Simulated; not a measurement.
The calculation used DFT PBE, scalar-relativistic, plane waves, PAW. All cells share a 420 eV cutoff and Γ-centred k meshes spaced about 0.3 Å⁻¹ or finer (0.25 for metals, 2π included). No spin polarisation.

All energies are static (0 K, no zero-point motion).

Two forms of AlGaN2 were relaxed alike.

A.

```
CELL_PARAMETERS angstrom
-2.23630 2.23630 4.47736
2.23630 -2.23630 4.47736
2.23630 2.23630 -4.47736
ATOMIC_POSITIONS crystal
Al 0.00000 0.00000 0.00000
Al 0.75000 0.25000 0.50000
Ga 0.25000 0.75000 0.50000
Ga 0.50000 0.50000 0.00000
N 0.37500 0.88849 0.01349
N 0.87500 0.36151 0.98651
N 0.63849 0.62500 0.51349
N 0.11151 0.12500 0.48651
```

B.

```
CELL_PARAMETERS angstrom
3.17395 0.00000 0.00000
0.00000 5.48770 0.00000
0.00000 0.00000 5.14211
ATOMIC_POSITIONS crystal
Al 0.00000 0.83426 0.50061
Al 0.00000 0.16574 0.00061
Ga 0.50000 0.33153 0.50117
Ga 0.50000 0.66848 0.00117
N 0.00000 0.15896 0.37170
N 0.50000 0.67387 0.38651
N 0.00000 0.84104 0.87170
N 0.50000 0.32613 0.88651
```

Question: Which is lower in energy, and by how much?

Answer: B is lower, by 9 meV/atom. A has the chalcopyrite type, space group I-42d (No. 122), 11.2 Å³/atom and a gap of 2.71 eV on its mesh; B has Al and Ga ordered on wurtzite sites, space group Pmc2_1 (No. 26), 11.2 Å³/atom and a gap of 2.84 eV. In A, around Al lie 4 N at 1.90 Å; around Ga lie 4 N at 1.97 Å; N is surrounded by 2 Al at 1.90 Å and 2 Ga at 1.97 Å. In B, around Al lie 4 N at 1.90–1.91 Å; Ga has 4 N at 1.96–1.98 Å; around N on its first site lie 2 Al at 1.90–1.91 Å and 2 Ga at 1.96 Å; 1 more site not described. Both come from trial cells of a structure search.

Kohn–Sham gaps at this level usually fall short of measured ones. With atoms moved at random, B came back. A had no clear such test and can be a saddle point.

Time and hardware: of two of the runs behind this (PBE cell relaxation; inputs of 8 atoms), the shorter took 85 s of wall time and the longer 1.7 min, on one thread of Intel Xeon at 2.5 GHz (Skylake/Cascade Lake). Launch command: `dft run input.yaml --threads 1 --pin off --max-ram 2560MiB --backend cpu --events-out ev --progress --plain --runs-dir out`. The hosts were shared, and the program was a development build.
